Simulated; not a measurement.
The calculation used DFT PBE, scalar-relativistic, plane waves, PAW. All cells share a 420 eV cutoff and Γ-centred k meshes spaced at most about 0.3 Å⁻¹ (about 0.25 or finer for metals, 2π included). No spin polarisation.

These are static total energies at zero pressure.

**Question.** Which of these relaxed structures of NaCa₄Lu₃ is the lowest in energy?
A.

```
Na Ca Lu
1.0
    -4.11910    4.11910    4.11910
     4.11910   -4.11910    4.11910
     4.11910    4.11910   -4.11910
Na Ca Lu
1 4 3
Direct
  0.00000 0.00000 0.00000
  0.50000 0.50000 0.50000
  0.00000 0.00000 0.50000
  0.00000 0.50000 0.00000
  0.50000 0.00000 0.00000
  0.00000 0.50000 0.50000
  0.50000 0.00000 0.50000
  0.50000 0.50000 0.00000
```

B.

```
Na Ca Lu
1.0
     3.67857    2.12383    6.08235
    -3.67857    2.12383    6.08235
     0.00000   -4.24765    6.08235
Na Ca Lu
1 4 3
Direct
  0.00000 0.00000 0.00000
  0.00000 0.00000 0.50000
  0.50000 0.00000 0.00000
  0.00000 0.50000 0.00000
  0.50000 0.50000 0.50000
  0.50000 0.50000 0.00000
  0.00000 0.50000 0.50000
  0.50000 0.00000 0.50000
```

**Answer.** B. The other, A, lies 11 meV/atom higher. Forms: B R-3m; A Im-3m. Counting all near atoms (those within 1.25 times the shortest distance at each site; a plus sign parts nearer from farther groups): B has Na 12, Ca 12, Lu 12; A has Na 8+6, Ca 8+6, Lu 8+6. Both come from invented guesses. The lowest form computed isn't among them: it has space group P4/mmm (No. 123), 35.8 Å³/atom and lies 61 meV/atom below the best shown. Even the lowest of the cells shown lies +0.24 eV/atom against the elements.

For metals, differences of a few meV/atom aren't resolved. Cells relaxed within their symmetry can be saddle points. Some candidate types were left out of the draw beforehand, so a known form may be missing.
